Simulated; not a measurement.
# Run, Al7CuAs8

The input, for the program (plane waves, PAW):

```yaml
crystal:
  lattice:
    - [0.0, 5.66715124, 5.66715124]
    - [5.66715124, 0.0, 5.66715124]
    - [5.66715124, 5.66715124, 0.0]
  atoms:
    - { symbol: Cu, position: [0.0, 0.0, 0.0], spin: 1.0 }
    - { symbol: Al, position: [0.0, 0.0, 0.5] }
    - { symbol: Al, position: [0.0, 0.5, 0.0] }
    - { symbol: Al, position: [0.0, 0.5, 0.5] }
    - { symbol: Al, position: [0.5, 0.0, 0.0] }
    - { symbol: Al, position: [0.5, 0.0, 0.5] }
    - { symbol: Al, position: [0.5, 0.5, 0.0] }
    - { symbol: Al, position: [0.5, 0.5, 0.5] }
    - { symbol: As, position: [0.129753092, 0.129753092, 0.129753092] }
    - { symbol: As, position: [0.129753092, 0.129753092, 0.610740724] }
    - { symbol: As, position: [0.129753092, 0.610740724, 0.129753092] }
    - { symbol: As, position: [0.125, 0.625, 0.625] }
    - { symbol: As, position: [0.610740724, 0.129753092, 0.129753092] }
    - { symbol: As, position: [0.625, 0.125, 0.625] }
    - { symbol: As, position: [0.625, 0.625, 0.125] }
    - { symbol: As, position: [0.625, 0.625, 0.625] }
kpoints:
  mp_grid: { grid: [4, 4, 4], shift: [0, 0, 0] }
magnetization:
  spin_polarized: true
scf:
  occupations: { method: fermi_dirac }
  lower_state_search: "off"
  max_iter: 200
hamiltonian:
  pseudopotentials: { kind: paw }
  xc: r2scan
basis:
  ecutwfc: 500
  fft_grid_basis: typed
total_charge: -1
output:
  forces: true
  stress: true
  eigenvalues: true
  bader: true
  populations: true
  elf: true
  write_potential: true
  volumetric_format: npy
  dos:
    e_range: [-12, 8]
    de: 0.05
    projected: { site_lists: { Al: [Al], As: [As], Cu: [Cu] } }
checkpoint:
  read: saved_state
```

The saved state is an earlier solution for the same cell, perhaps on another mesh. The state carries no moments; the state need not be the lowest.

Output (shortened):

```
Pseudopotentials: kind: paw
Pseudopotential: Cu, paw, valence charge 19, recommended cutoff 500 eV (meta_gga), Cu.paw
Pseudopotential: Al, paw, valence charge 3, recommended cutoff 500 eV (meta_gga), Al.paw
Pseudopotential: As, paw, valence charge 15, recommended cutoff 500 eV (meta_gga), As.paw
Functional definition: r2SCAN
  exchange = r2scan_x(k0 = k0, k1 = k1, a1 = a1)
  correlation = r2scan_c
Crystal: 16 atoms, lattice volume = 364.019 Å³
Basis set: ecut = 500 eV, 9305 PW (Γ), exchange–correlation on 240×240×240 points (64 copies of the dense FFT grid, shifted against one another)
Bands: 98, of which v1, the nominal top of the filled ones, is band 81 counted from 1 (80 counted from 0)
Symmetry: 24 space group operations
Space group: F-43m (ITA 216), of the structure as read, at distance tolerance 7.1e-5 Å
Magnetic group: BNS 216.74 (UNI 1576), of the structure as read, at distance tolerance 7.1e-5 Å
k-points: 8 of 64 (time reversal used)
Initial density: read from a saved state, or passed on in memory by an earlier SCF of this step, an earlier step, the calling program or the single point that the run made first
Starting moments: Σ|m| = 1 μB on 1 of 16 sites; this step starts from the density that it was given
Functional: x = r2scan, c = r2scan; τ floored in thin density (d = 2e-4 eV/Å³)
Magnetization: -0.0001 μB (80.4999 up, 80.5001 down)
Absolute magnetization: 0.0001 μB (∫|ρ↑−ρ↓|, with the PAW one-centre terms)
Spin contamination: 0.0000 ħ² per cell (⟨S²⟩ above its minimum at these occupations)
Per-site moments (μB) at R_I (Å): [(-3.267e-5, 1.0507), (3.389e-7, 1.0001), (3.389e-7, 1.0001), (3.389e-7, 1.0001), (3.389e-7, 1.0001), (3.389e-7, 1.0001), (3.389e-7, 1.0001), (-2.421e-8, 1.0123), (-1.473e-5, 1.0001), (-1.473e-5, 1.0001), (-1.473e-5, 1.0001), (-6.909e-7, 1.0123), (-1.473e-5, 1.0001), (-6.909e-7, 1.0123), (-6.909e-7, 1.0123), (-6.909e-7, 1.0123)]
Free energy (F): -49331.2942 eV
Harris-Foulkes:  -49331.2942 eV  (|F-HF|=2.20e-9)
Internal energy: -49331.1545 eV  (E = F + TS)
E sigma→0 (E₀):  -49331.2243 eV
Entropy (-TS):   -0.1397 eV (-8.733 meV/atom)
Fermi energy:    7.0166 eV
--- Per-component energies (eV) ---
  E_band       = -2762.5852
  E_kinetic    = 1300.8377
  E_local      = -23410.8525  (includes V_loc(G=0)·N_el)
  E_nonlocal   = -4889.3640
  E_hartree    = 11990.3206
  E_xc         = -943.6996
  E_vxc        = -1028.6909  (∫ρ·V_xc dr)
  E_paw        = -19779.3798  (= ΣΔE_a)
  E_vpaw       = 1232.1658  (= ΣTr[D̂ρ^β])
  E_aug_tail   = 0.0000  (compensation charges beyond the density's cutoff)
  E_vtau       = 52.6773  (kinetic-family band-sum trace: ∫τ·v_τ [+ j·A + Jᵃ·Aᵃ] dr)
  E_ewald      = -13586.6359
  E_core_change = -12.3811  (= ΣΔE_core)
  E_smearing   = -0.1397  (= −TS)
  E_deformation_potential = -12.9480  (in the stress; not in F)
--- Forces (eV/Å), atoms counted from 1 ---
  atom   1  Cu     0.0000     0.0000     0.0000
  atom   2  Al     0.0000     0.0000     0.3607
  atom   3  Al     0.0000     0.3607     0.0000
  atom   4  Al    -0.3607     0.0000     0.0000
  atom   5  Al     0.3607     0.0000     0.0000
  atom   6  Al     0.0000    -0.3607     0.0000
  atom   7  Al     0.0000     0.0000    -0.3607
  atom   8  Al     0.0000     0.0000     0.0000
  atom   9  As    -0.7915    -0.7915    -0.7915
  atom  10  As     0.7915     0.7915    -0.7915
  atom  11  As     0.7915    -0.7915     0.7915
  atom  12  As     0.0264    -0.0264    -0.0264
  atom  13  As    -0.7915     0.7915     0.7915
  atom  14  As    -0.0264     0.0264    -0.0264
  atom  15  As    -0.0264    -0.0264     0.0264
  atom  16  As     0.0264     0.0264     0.0264
--- Stress (GPa, compression-positive) ---
       -0.8897       0.0000       0.0000
        0.0000      -0.8897       0.0000
        0.0000       0.0000      -0.8897
  P = ⅓ Tr σ = -0.8897 GPa (-8.897 kbar)
--- Löwdin populations: 16 sites ---
  site symbol       q [e]    m [muB]
     0     Cu     18.3949     0.0000
     1     Al      2.5907     0.0000
     2     Al      2.5907     0.0000
     3     Al      2.5907     0.0000
     4     Al      2.5907     0.0000
     5     Al      2.5907     0.0000
     6     Al      2.5907     0.0000
     7     Al      2.5600     0.0000
     8     As     15.5417     0.0000
     9     As     15.5417     0.0000
    10     As     15.5417     0.0000
    11     As     15.4350     0.0000
    12     As     15.5417     0.0000
    13     As     15.4350     0.0000
    14     As     15.4350     0.0000
    15     As     15.4350     0.0000
  spilling = 0.0037 (of n_electrons = 161.0000)
--- Bader charges: 16 sites ---
  site symbol  charge [e]  shift [e]    m [muB]
     0     Cu      0.2438     0.0038     0.0000
     1     Al      2.0737     0.0011     0.0000
     2     Al      2.0737     0.0011     0.0000
     3     Al      2.0737     0.0011     0.0000
     4     Al      2.0737     0.0011     0.0000
     5     Al      2.0737     0.0011     0.0000
     6     Al      2.0737     0.0011     0.0000
     7     Al      2.0718     0.0012     0.0000
     8     As     -1.8199     0.0001     0.0000
     9     As     -1.8199     0.0001     0.0000
    10     As     -1.8199     0.0001     0.0000
    11     As     -2.1196     0.0011     0.0000
    12     As     -1.8199     0.0001     0.0000
    13     As     -2.1196     0.0011     0.0000
    14     As     -2.1196     0.0011     0.0000
    15     As     -2.1196     0.0011     0.0000
```

Origin: a cell with a point defect, so it need not be a known compound. Caveats: charged cell with a uniform background.

Timing: the run behind this (16 atoms in its input) took 4 min of wall time on 2 threads (processor not recorded). The program was a development build.
